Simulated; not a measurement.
Level of theory: DFT PBE, scalar-relativistic, plane waves, PAW. All cells share a 420 eV cutoff and Γ-centred k meshes spaced at most about 0.3 Å⁻¹ (about 0.25 or finer for metals, 2π included). No spin polarisation.

Formation energies are uncorrected and refer to the elements' standard structures at the same level. The references include grey tin.

These are static total energies at zero pressure.

Other known phases may be missing, and cells that fell apart into unbonded atoms are left out.

Question: Which compounds of Be and Sn are stable? The compositions tried were Be5Sn, Be3Sn, Be2Sn, BeSn, BeSn3.

Answer: Not one of these. All lie above the elements, the nearest, Be5Sn, by 0.354 eV/atom.
